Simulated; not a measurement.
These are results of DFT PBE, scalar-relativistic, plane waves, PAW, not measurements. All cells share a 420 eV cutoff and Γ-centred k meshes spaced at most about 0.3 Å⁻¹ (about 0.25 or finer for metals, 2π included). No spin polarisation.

These are static total energies at zero pressure.

Two forms of TlHg3S2 were relaxed alike.

A.

```
Tl Hg S
1.0
     5.60472    0.00000    0.00000
    -2.80236    4.85383    0.00000
     0.00000    0.00000    5.51647
Tl Hg S
1 3 2
Cartesian
  2.8024 1.6179 0.0000
  0.0000 0.0000 2.7582
  0.0000 0.0000 0.0000
  0.0000 3.2359 2.7582
  0.0000 3.2359 0.0000
  2.8024 1.6179 2.7582
```

B.

```
Tl Hg S
1.0
     4.14778    0.00000    0.00000
    -2.07389    3.59208    0.00000
     0.00000    0.00000   10.46671
Tl Hg S
1 3 2
Direct
  0.00000 0.00000 0.00000
  0.33333 0.66667 0.68396
  0.66667 0.33333 0.31604
  0.00000 0.00000 0.50000
  0.66667 0.33333 0.79700
  0.33333 0.66667 0.20300
```

Question: Which would you expect to be lower, and how large is the difference?

Answer: B is lower, by 134 meV/atom. A has space group P-6m2 (No. 187), 25.0 Å³/atom and no gap on its mesh; B has space group P-3m1 (No. 164), 26.0 Å³/atom and no gap. Counting S atoms around Hg and Tl (those within 1.25 times the shortest such distance or 1.15 times the sum of covalent radii, 1.27 where that leaves under three; a plus sign parts nearer from farther groups; the shortest distance is added where it exceeds 1.18 times the sum of covalent radii; a slash parts the counts of unlike sites), A has Tl 2+3, Hg 3 from 3.2 Å/2+3 and B has Tl 6 from 3.2 Å, Hg 3/6 from 3.9 Å. The lower one is the more open, so pressure narrows the difference. In A, around Tl lie 2 S at 2.76 Å, 3 Hg at 3.24 Å and 3 S at 3.24 Å; Hg on its first site has 2 Hg at 2.76 Å, 3 Hg at 3.24 Å and 3 S at 3.24 Å; around S on its first site lie 2 Hg at 2.76 Å, 3 Hg at 3.24 Å and 3 Tl at 3.24 Å; 3 more sites not described. In B, around Tl lie 6 S at 3.20 Å, 6 Hg at 4.08 Å and 6 Tl at 4.15 Å; around Hg on a site of symmetry 3m lie 3 S at 2.67 Å and 3 Hg at 3.07 Å; S has 3 Hg at 2.67 Å and 3 Tl at 3.20 Å; 1 more site not described. Both come from invented guesses.

Spin–orbit coupling, which can matter for Hg and Tl, is left out. In P-6m2, P-3m1 an odd number of electrons in the primitive cell allows no gap without spin; a larger cell or a magnetic state could open one. Cells relaxed within their symmetry can be saddle points.
